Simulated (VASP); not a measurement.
# AlRu (P4/mmm) in VASP: reference runs

How does AlRu come out in PBE? The cell is run as given.

Everything below comes from runs of VASP 6.6.1. Logs are shortened: lines on timing, memory, paths and dates and some standing lists are left out, and cuts for length are marked.

### 1 The crystal as given

The structure is tetragonal, space group P4/mmm (No. 123). The conventional cell has a = 2.851 Å, b = 2.851 Å, c = 3.866 Å, α = 90.00°, β = 90.00°, γ = 90.00°. Al (site symmetry 4/mmm) has 8 Ru at 2.79 Å and 4 Al at 2.85 Å as nearest neighbours. Ru (site symmetry 4/mmm) is surrounded by 8 Al at 2.79 Å and 4 Ru at 2.85 Å.

The cell was built by a generator and needn't be a form met in nature.

### 2 Single point, PBE

INCAR

```
SYSTEM = AlRu
PREC = Accurate
ENCUT = 520
EDIFF = 1E-7
ISMEAR = -1
SIGMA = 0.05
LREAL = .FALSE.
LASPH = .TRUE.
NELM = 80
ALGO = Normal
ISIF = 2
LWAVE = .FALSE.
LCHARG = .FALSE.
GGA = PE
NBANDS = 16
```

KPOINTS

```
regular mesh
0
G
  9 9 7
  0 0 0
```

POSCAR

```
AlRu
1.0
    2.8507109300      0.0000000000      0.0000000000
    0.0000000000      2.8507109300      0.0000000000
    0.0000000000      0.0000000000      3.8660285800
Al Ru
1 1
Direct
    0.5000000000      0.5000000000      0.5000000000
    0.0000000000      0.0000000000      0.0000000000
```

Potentials or basis: VASP PAW PBE potentials, release 64 (Al, Ru_pv).

The run is started by

```bash
cat potpaw_PBE.64/Al/POTCAR potpaw_PBE.64/Ru_pv/POTCAR > POTCAR
mpirun -np 1 vasp_std > vasp.out
```

OUTCAR:

```text
SYSTEM = AlRu
   PREC = Accurate
   ENCUT = 520
   EDIFF = 1E-7
   ISMEAR = -1
   LREAL = .FALSE.
   LASPH = .TRUE.
   NELM = 80
   ISIF = 2
   GGA = PE

 ion  position               nearest neighbor table
   1  0.500  0.500  0.500-   2 2.79   2 2.79   2 2.79   2 2.79   2 2.79   2 2.79   2 2.79   2 2.79

   2  0.000  0.000  0.000-   1 2.79   1 2.79   1 2.79   1 2.79   1 2.79   1 2.79   1 2.79   1 2.79

  LATTYP: Found a simple tetragonal cell.
 ALAT       =     2.8507109300
 C/A-ratio  =     1.3561629625

  Lattice vectors:

 A1 = (   2.8507109300,   0.0000000000,   0.0000000000)
 A2 = (   0.0000000000,   2.8507109300,   0.0000000000)
 A3 = (   0.0000000000,   0.0000000000,   3.8660285800)

Analysis of symmetry for initial positions (statically):
=====================================================================
 Subroutine PRICEL returns:
 Original cell was already a primitive cell.

 Routine SETGRP: Setting up the symmetry group for a
 simple tetragonal supercell.

 Subroutine GETGRP returns: Found 16 space group operations
 (whereof 16 operations were pure point group operations)
 out of a pool of 16 trial point group operations.

The static configuration has the point symmetry D_4h.

Analysis of symmetry for dynamics (positions and initial velocities):
=====================================================================
 Subroutine PRICEL returns:
 Original cell was already a primitive cell.

 Routine SETGRP: Setting up the symmetry group for a
 simple tetragonal supercell.

 Subroutine GETGRP returns: Found 16 space group operations
 (whereof 16 operations were pure point group operations)
 out of a pool of 16 trial point group operations.

The dynamic configuration has the point symmetry D_4h.

 Subroutine INISYM returns: Found 16 space group operations
 (whereof 16 operations are pure point group operations),
 and found     1 'primitive' translations

----------------------------------------------------------------------------------------

                                     Primitive cell

  volume of cell :      31.4175

  direct lattice vectors                    reciprocal lattice vectors
     2.850710930  0.000000000  0.000000000     0.350789689  0.000000000  0.000000000
     0.000000000  2.850710930  0.000000000     0.000000000  0.350789689  0.000000000
     0.000000000  0.000000000  3.866028580     0.000000000  0.000000000  0.258663375

  length of vectors
     2.850710930  2.850710930  3.866028580     0.350789689  0.350789689  0.258663375
[... 81 lines left out ...]
   EDIFF  = 0.1E-06   stopping-criterion for ELM
   LREAL  =      F    real-space projection
   EDIFFG = 0.1E-05   stopping-criterion for IOM
   NSW    =      0    number of steps for IOM
   IBRION =     -1    ionic relax: 0-MD 1-quasi-New 2-CG
   NFREE  =      0    steps in history (QN), initial steepest desc. (CG)
   ISIF   =      2    stress and relaxation
   ISYM   =      2    0-nonsym 1-usesym 2-fastsym
   POTIM  = 0.5000    time-step for ionic-motion
   TEBEG  =    0.0;   TEEND  =   0.0 temperature during run
   PSTRESS=    0.0 pullay stress
   NELECT =      17.0000    total number of electrons
   NUPDOWN=      -1.0000    fix difference up-down
   EMIN   =  10.00;   EMAX   =-10.00  energy-range for DOS
   EFERMI =   0.00;   METHOD = LEGACY
   ISMEAR =    -1;   SIGMA  =   0.05  broadening in eV -4-tet -1-fermi 0-gaus
   EFERMI_NEDOS =   21; number of points for ismear=-14 and -15
   IALGO  =     38    algorithm
   IMIX   =      4    mixing-type and parameters
     AMIX     =   0.40;   BMIX     =  1.00
     AMIX_MAG =   1.60;   BMIX_MAG =  1.00
  volume/ion in A,a.u.               =      15.71       106.01
  Fermi-wavevector in a.u.,A,eV,Ry     =   1.334035  2.520961 24.213612  1.779650
  Thomas-Fermi vector in A             =   2.462848
   LORBIT       =      0    0 simple, 1 ext, 2 COOP (PROOUT), +10 PAW based schemes
   GGA     = PE    functional components
   LHFCALC =     F    Hartree Fock is set to
   AEXX    =    0.0000 exact exchange contribution
   IVDW    =     0    specifies the selected vdW correction
   LEPSILON=     F    determine dielectric tensor
   LRPA    =     F    only Hartree local field effects (RPA)
 non-spin polarized calculation
  energy-cutoff  :      520.00
  volume of cell :       31.42
 maximum number of plane-waves:       860
 NGX is ok and might be reduce to    24
   NGX = 11   NGY = 11   NGZ = 15

 number of electron      17.0000004 magnetization

 Free energy of the ion-electron system (eV)
  ---------------------------------------------------
  ext. energy  EPLUGINS =         0.00000000
  ---------------------------------------------------
  free energy    TOTEN  =       -13.47858571 eV

  energy without entropy =      -13.45512208  energy(sigma->0) =      -13.46685390

 E-fermi :   8.8876     XC(G=0): -11.7681

 val. band max:        8.8870665904   @ k =   0.4444   0.0000   0.4286
 cond. band min:       8.8921025262   @ k =   0.3333   0.0000   0.2857
 fundamental gap:      0.0050359358
 Fermi energy:         8.8875570177

 k-point     1 :       0.0000    0.0000    0.0000
  band No.  band energies     occupation
      1     -33.0703      2.00000
      2     -32.9688      2.00000
      3     -32.9688      2.00000
      4      -0.2558      2.00000
      5       5.5322      2.00000
      6       5.7138      2.00000
[... 433 lines left out ...]
      3     -32.9788      2.00000
      4       3.4897      2.00000
      5       4.8619      2.00000
      6       6.2080      2.00000
[... 8 lines left out ...]
     15      20.7695      0.00000
     16      21.0635      0.00000

 [... further k-points ...]

------------------------ aborting loop because EDIFF is reached ----------------------------------------

  FORCE on cell =-STRESS in cart. coord.  units (eV):
  Direction    XX          YY          ZZ          XY          YZ          ZX
  --------------------------------------------------------------------------------------
  -------------------------------------------------------------------------------------
  Total       -2.5555862     -2.5555862     -4.9447819      0.0000000      0.0000000      0.0000000
  in kB     -130.3255897   -130.3255897   -252.1658659      0.0000000      0.0000000      0.0000000
  external PRESSURE =    -170.9390151 kB  Pullay stress =       0.0000000 kB

 VOLUME and BASIS-vectors are now :
 -----------------------------------------------------------------------------
  energy-cutoff  :      520.00
  volume of cell :       31.42
      direct lattice vectors                 reciprocal lattice vectors
     2.850710930  0.000000000  0.000000000     0.350789689  0.000000000  0.000000000
     0.000000000  2.850710930  0.000000000     0.000000000  0.350789689  0.000000000
     0.000000000  0.000000000  3.866028580     0.000000000  0.000000000  0.258663375

 POSITION                                       TOTAL-FORCE (eV/Angst)
 -----------------------------------------------------------------------------------
      1.42536      1.42536      1.93301         0.000000      0.000000      0.000000
      0.00000      0.00000      0.00000         0.000000      0.000000      0.000000
 -----------------------------------------------------------------------------------
    total drift:                               -0.000000      0.000000      0.000000

  FREE ENERGIE OF THE ION-ELECTRON SYSTEM (eV)
  ---------------------------------------------------
  free  energy   TOTEN  =       -13.4785857088 eV

  energy  without entropy=      -13.4551220827  energy(sigma->0) =      -13.46685390
```

OSZICAR:

```text
N       E                     dE             d eps       ncg     rms          rms(c)
DAV:   1     0.111535678221E+03    0.11154E+03   -0.88705E+03  1944   0.971E+02
DAV:   2    -0.123040336894E+02   -0.12384E+03   -0.11823E+03  2224   0.282E+02
DAV:   3    -0.140820456039E+02   -0.17780E+01   -0.17683E+01  2464   0.352E+01
DAV:   4    -0.140935927807E+02   -0.11547E-01   -0.11546E-01  2400   0.302E+00
DAV:   5    -0.140937647365E+02   -0.17196E-03   -0.17194E-03  2560   0.351E-01    0.902E+00
DAV:   6    -0.136752622118E+02    0.41850E+00   -0.24841E+00  2192   0.162E+01    0.265E+00
DAV:   7    -0.135020011023E+02    0.17326E+00   -0.36911E-01  2048   0.630E+00    0.171E+00
DAV:   8    -0.134792312009E+02    0.22770E-01   -0.39632E-02  2472   0.172E+00    0.265E-01
DAV:   9    -0.134786689357E+02    0.56227E-03   -0.17187E-03  2280   0.239E-01    0.128E-01
DAV:  10    -0.134785890596E+02    0.79876E-04   -0.21564E-04  2256   0.142E-01    0.227E-02
DAV:  11    -0.134785866588E+02    0.24008E-05   -0.17479E-05  2552   0.398E-02    0.135E-02
DAV:  12    -0.134785862347E+02    0.42413E-06   -0.11305E-06  2408   0.111E-02    0.441E-03
DAV:  13    -0.134785856748E+02    0.55996E-06   -0.21151E-07  2176   0.469E-03    0.471E-04
DAV:  14    -0.134785857088E+02   -0.34085E-07   -0.11160E-08  1528   0.107E-03
   1 F= -.13478586E+02 E0= -.13466854E+02  d E =-.234636E-01
```

stdout:

```text
POSCAR found type information on POSCAR AlRu
 POSCAR found :  2 types and       2 ions
 scaLAPACK will be used
 LDA part: xc-table for (Slater+PW92), standard interpolation
 POSCAR, INCAR and KPOINTS ok, starting setup
 FFT: planning ... GRIDC
 FFT: planning ... GRID_SOFT
 FFT: planning ... GRID
 WAVECAR not read
 entering main loop
```

It took 48 s on 1 thread of AMD EPYC 7R43 (Zen 3), shared host; peak memory 0.13 GiB.

Results:

```yaml
Free_energy: -13.4786 eV
Pressure: -17.1 GPa
Band_gap_on_the_k_mesh: none (metal or under the smearing width)
```

Caveat: so large a pressure means that the cell lies far from this level's equilibrium, or that cutoff or potentials fall short.
